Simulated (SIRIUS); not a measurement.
# Ta2Rh (P4/mmm) in SIRIUS: further runs, part 2 of 2

SIRIUS 7.10.0. Earlier steps stand in the parts before.

## 3. Single point, B97-D

sirius.json

```json
{
  "control": {
    "processing_unit": "cpu",
    "verbosity": 2,
    "num_bands_to_print": 31,
    "print_forces": true,
    "print_stress": true
  },
  "parameters": {
    "electronic_structure_method": "pseudopotential",
    "xc_functionals": ["XC_GGA_XC_B97_D"],
    "gk_cutoff": 9.4,
    "pw_cutoff": 18.8,
    "ngridk": [4, 4, 5],
    "shiftk": [0, 0, 0],
    "smearing": "fermi_dirac",
    "smearing_width": 0.0018374661,
    "num_bands": 31,
    "num_mag_dims": 0,
    "num_dft_iter": 100,
    "energy_tol": 1e-08,
    "density_tol": 1e-06
  },
  "iterative_solver": {
    "type": "davidson",
    "min_tolerance": 1e-09,
    "tolerance_scale": [0.1, 0.25]
  },
  "mixer": {
    "type": "anderson",
    "beta": 0.7,
    "max_history": 8
  },
  "settings": {
    "tol_ne": 1e-10,
    "pseudo_grid_cutoff": 6.5
  },
  "unit_cell": {
    "lattice_vectors": [
      [7.621886859257, 0.0, 0.0],
      [0.0, 7.621886859257, 0.0],
      [0.0, 0.0, 5.020965822519]
    ],
    "atom_coordinate_units": "lattice",
    "atom_types": ["Ta", "Rh"],
    "atom_files": {
      "Ta": "Ta.json",
      "Rh": "Rh.json"
    },
    "atoms": {
      "Ta": [
        [0.0, 0.5, 0.5],
        [0.5, 0.0, 0.5]
      ],
      "Rh": [
        [0.0, 0.0, 0.0]
      ]
    }
  }
}
```

Potentials or basis: PseudoDojo 0.4.1 PBE standard (scalar relativistic).

Started as:

```
> upf_to_json Ta.upf
> upf_to_json Rh.upf
> OMP_NUM_THREADS=1 sirius.scf --input=sirius.json --output=out.json --task=0
```

Log:

```text
[info] SIRIUS version : 7.10.0
[info] number of MPI ranks           : 1
[info] MPI grid                      : 1 1
[info] maximum number of OMP threads : 1
[fft] FFT context for density and potential
[fft] =====================================
[fft]   comm size                             : 1
[fft]   plane wave cutoff                     : 18.8
[fft]   grid size                             : 48 48 36   total : 82944
[fft]   grid limits                           : -23 24   -23 24   -17 18
[fft]   number of G-vectors within the cutoff : 16348
[fft]   local number of G-vectors             : 16348
[fft]   number of G-shells                    : 2390
[fft] FFT context for coarse grid
[fft] =====================================
[fft]   comm size                             : 1
[fft]   plane wave cutoff                     : 18.8
[fft]   grid size                             : 48 48 36   total : 82944
[fft]   grid limits                           : -23 24   -23 24   -17 18
[fft]   number of G-vectors within the cutoff : 16348
[fft]   local number of G-vectors             : 16348
[fft]   number of G-shells                    : 2390
[unit cell] lattice vectors
[unit cell]   a1 :       7.6218868593      0.0000000000      0.0000000000
[unit cell]   a2 :       0.0000000000      7.6218868593      0.0000000000
[unit cell]   a3 :       0.0000000000      0.0000000000      5.0209658225
[... 395 lines left out ...]
[ground_state] === stress_vloc ===
[ground_state]  -419.852948    0.000000   -0.000000
[ground_state]     0.000000 -419.852948   -0.000000
[ground_state]    -0.000000   -0.00000045448.433915
[ground_state] === stress_xc ===
[ground_state] -12179.333944    0.000000   -0.000000
[ground_state]     0.000000-12179.333944    0.000000
[ground_state]    -0.000000    0.000000-12198.688062
[ground_state] === stress_core ===
[ground_state] 24487.578818    0.000000    0.000000
[ground_state]     0.00000024487.578818    0.000000
[ground_state]     0.000000    0.00000024495.375941
[ground_state] === stress_nonloc ===
[ground_state] -23696.472980    0.000000    0.000000
[ground_state]     0.000000-23696.472980   -0.000000
[ground_state]     0.000000   -0.000000-23739.936294
[ground_state] === stress_us_nl ===
[ground_state] -23696.472980    0.000000    0.000000
[ground_state]     0.000000-23696.472980   -0.000000
[ground_state]     0.000000   -0.000000-23739.936294
[ground_state] === stress_total ===
[ground_state]  -969.057046    0.000000   -0.000000
[ground_state]     0.000000 -969.057046   -0.000000
[ground_state]    -0.000000   -0.000000-1148.091805
[ground_state] ==== total Forces in Ha/bohr =====
[ground_state] atom:    0, force:       0.0000000      0.0000000      0.0000000
[ground_state] atom:    1, force:       0.0000000      0.0000000      0.0000000
[ground_state] atom:    2, force:       0.0000000      0.0000000      0.0000000
[ground_state] ==== ultrasoft contribution from Qij =====
[ground_state] atom:    0, force:       0.0000000      0.0000000      0.0000000
[ground_state] atom:    1, force:       0.0000000      0.0000000      0.0000000
[ground_state] atom:    2, force:       0.0000000      0.0000000      0.0000000
[ground_state] ==== non-local contribution from Beta-projector =====
[ground_state] atom:    0, force:       0.0000000      0.0000000      0.0000000
[ground_state] atom:    1, force:       0.0000000      0.0000000      0.0000000
[ground_state] atom:    2, force:       0.0000000      0.0000000      0.0000000
[ground_state] ==== contribution from local potential =====
[ground_state] atom:    0, force:       0.0000000      0.0000000      0.0000000
[ground_state] atom:    1, force:       0.0000000      0.0000000      0.0000000
[ground_state] atom:    2, force:       0.0000000      0.0000000      0.0000000
[ground_state] ==== contribution from core density =====
[ground_state] atom:    0, force:       0.0000000      0.0000000      0.0000000
[ground_state] atom:    1, force:       0.0000000      0.0000000      0.0000000
[ground_state] atom:    2, force:       0.0000000      0.0000000      0.0000000
[ground_state] ==== Ewald forces from ions =====
[ground_state] atom:    0, force:       0.0000000      0.0000000      0.0000000
[ground_state] atom:    1, force:       0.0000000      0.0000000      0.0000000
[ground_state] atom:    2, force:       0.0000000      0.0000000      0.0000000
[~DFT_ground_state] local op. applied: 15309
[~DFT_ground_state] evp. work count: 1999.02
[~DFT_ground_state] number of iterative solver steps: 707
```

It took 61 s on 1 thread of Arm Neoverse V2, shared host; peak memory 0.37 GiB.

Results:

- Free energy: -6756.9625 eV
- Pressure: 102.9 GPa
- Band gap on the k mesh: none (metal or under the smearing width)

Caveat: the k mesh is coarse (spacing up to 0.47 Å⁻¹), so the values aren't converged; the pressure on the cell as given is tens of GPa; the potentials were made for another functional, which shifts forces and pressure.

## 4. Single point, mPWLYP

Changes to sirius.json since step 3:

```diff
@@ -10,3 +10,3 @@
     "electronic_structure_method": "pseudopotential",
-    "xc_functionals": ["XC_GGA_XC_B97_D"],
+    "xc_functionals": ["XC_GGA_X_MPW91", "XC_GGA_C_LYP"],
     "gk_cutoff": 9.4,
```

Started as:

```
> upf_to_json Ta.upf
> upf_to_json Rh.upf
> OMP_NUM_THREADS=1 sirius.scf --input=sirius.json --output=out.json --task=0
```

Wall time 59 s (1 thread of Arm Neoverse V2, shared host); peak memory 0.37 GiB.

It converged, with:

| Quantity | Value |
| --- | --- |
| Free energy | -6717.3890 eV |
| Pressure | 117.0 GPa |
| Band gap on the k mesh | none (metal or under the smearing width) |

Stress tensor (GPa, compression positive):
```
110.49   0.00   0.00
  0.00 110.49   0.00
  0.00   0.00 129.97
```

Caveat: the k mesh is coarse (spacing up to 0.47 Å⁻¹), so the values aren't converged; the pressure on the cell as given is tens of GPa; the potentials were made for another functional, which shifts forces and pressure.

## 5. The runs side by side

| level | libxc names | gap on the mesh (eV) | pressure (GPa) |
| --- | --- | --- | --- |
| B86bPBE | ["XC_GGA_X_B86_MGC", "XC_GGA_C_PBE"] | none | 107.8 |
| B97-D | ["XC_GGA_XC_B97_D"] | none | 102.9 |
| mPWLYP | ["XC_GGA_X_MPW91", "XC_GGA_C_LYP"] | none | 117.0 |

Alike in all rows: task single point; potentials or basis PseudoDojo 0.4.1 PBE standard (scalar relativistic); no spin polarisation; cell as given; k mesh 4 × 4 × 5; cutoff (eV) 1202; smearing fermi-dirac 0.05 eV; the mesh is coarse, so values aren't converged.

Caveats: all runs use coarse meshes; the pressure on the cell as given is tens of GPa; the potentials were made for another functional, which shifts forces and pressure.

Absolute energies hang on the potentials; compare differences alone.
